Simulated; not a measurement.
## ThSb (WC-type structure)

Method: r²SCAN, scalar-relativistic; no spin polarisation; PAW, 500 eV, Γ-centred 10×10×8 mesh, 0.05 eV Gaussian smearing. The datasets are the program's generated set soft_2.

```cif
data_structure
_symmetry_space_group_name_H-M 'P-6m2'
_symmetry_Int_Tables_number 187
_cell_length_a 4.2690
_cell_length_b 4.2690
_cell_length_c 4.1425
_cell_angle_alpha 90.000
_cell_angle_beta 90.000
_cell_angle_gamma 120.000
_cell_volume 65.38
loop_
_atom_site_label
_atom_site_type_symbol
_atom_site_symmetry_multiplicity
_atom_site_Wyckoff_symbol
_atom_site_fract_x
_atom_site_fract_y
_atom_site_fract_z
_atom_site_occupancy
Th1 Th 1 a 0.00000 0.00000 0.00000 1
Sb1 Sb 1 f 0.66667 0.33333 0.50000 1
```

The start was a prototype's sites filled with these elements. The Crystallography Open Database lists the compound in space group Fm-3m (rock salt), so this is a trial structure.

The cell is relaxed to zero pressure at this level.

The run used a cell of 2 atoms; the mesh refers to it.

```yaml
Volume: 32.69 Å³/atom
Band_gap: zero (metallic)
Density_of_states_at_the_Fermi_level: 1.4 states/(eV·atom)
Bader_charges: Th 1.50; Sb -1.50 e
Pressure_derivative_B0′: 3.8
```

(1) Fill in the bulk modulus (Birch–Murnaghan) (r²SCAN).

(2) What does r²SCAN give for the formation energy from the elements (0 K, uncorrected)?

(3) Fill in the f electrons (orthogonalised atomic orbitals) (r²SCAN).

Answers:

(1) 73 GPa.

(2) -0.91 eV/atom.

(3) Th 0.43.

The calculation's cell holds 27 valence electrons, an odd number. Without magnetic order each band takes two, so one stays part-filled and the crystal must be a metal. (Only strong correlation, outside this picture, could make a Mott insulator of it.) A formal count (Th⁴⁺, Sb³⁻) leaves 1 electron a formula unit beyond the anions' closed shells. It goes into the bands above the anion p states, which fits the metal found.

No spin–orbit coupling, a notable omission for heavy elements. Spin polarisation wasn't tried.

Wall times with 2 atoms in the input, where recorded: r2SCAN fixed-volume relaxation (5 runs), 29 to 37 s each; r2SCAN single point, 43 s. They ran on 2 threads of Arm Neoverse V2. Launch command: `dft run input.yaml --threads 2 --pin off --max-ram 3072MiB --backend cpu --events-out ev --progress --plain --runs-dir out`. Each time covers all that its run computed. The hosts were shared with other jobs. The program was a development build.
